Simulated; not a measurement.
What DFT gives for ZrB2

```yaml
crystal:
  lattice:
    - [1.61007, 2.71775, -3.61588]
    - [-1.66457, 2.72534, -0.01855]
    - [1.65062, 2.69342, 3.61516]
  atoms:
    - { symbol: Zr, position: [0.01772, 0.95644, 0.02709] }
    - { symbol: Zr, position: [0.51638, 0.96066, 0.51670] }
    - { symbol: B, position: [0.42407, 0.36099, 0.89869] }
    - { symbol: B, position: [0.90216, 0.35639, 0.40986] }
    - { symbol: B, position: [0.10277, 0.62164, 0.58979] }
    - { symbol: B, position: [0.61838, 0.63181, 0.08685] }
```

The numbers come from plane-wave PAW DFT: PBE, no spin polarisation, 420 eV, 4×6×4 (shifted by 0.5, 0, 0 steps) k points, fermi-dirac occupations (width 0.1087 eV). Nothing was relaxed.

Forces: The largest is on B4: 2.25 eV/Å, components (2.21, 0.04, -0.43). It makes 146° with the line to a nearest neighbour, B6 at 1.71 Å, pointing away from it.
Formation energy: -0.89 eV an atom against the elements' usual phases (free molecules for gases, crystals otherwise, with no correction for O₂ or N₂), so it is bound against them; other compounds may still compete. Relaxing would lower it.
Electronic structure: It is a metal, with about 0.2 states/eV a cell as the mean within 0.25 eV of the Fermi level, mostly Zr d (75 %) and B p (23 %).
Stress: The pressure is -5.8 GPa (compression positive), so with the atoms held at these fractions the cell would first shrink; the forces are large, so a full relaxation may end otherwise. The principal stresses -13.3, -8.8, 4.6 GPa differ, so its shape would change too.

Origin: a known structure type with other elements, at an estimated volume, so it need not be a known compound. Caveats: the k mesh is coarse if the cell is a metal; atoms or cell far from equilibrium.

Cost: the run behind this (6 atoms in its input) took 11 s of wall time on one thread (processor not recorded). The program was a development build.
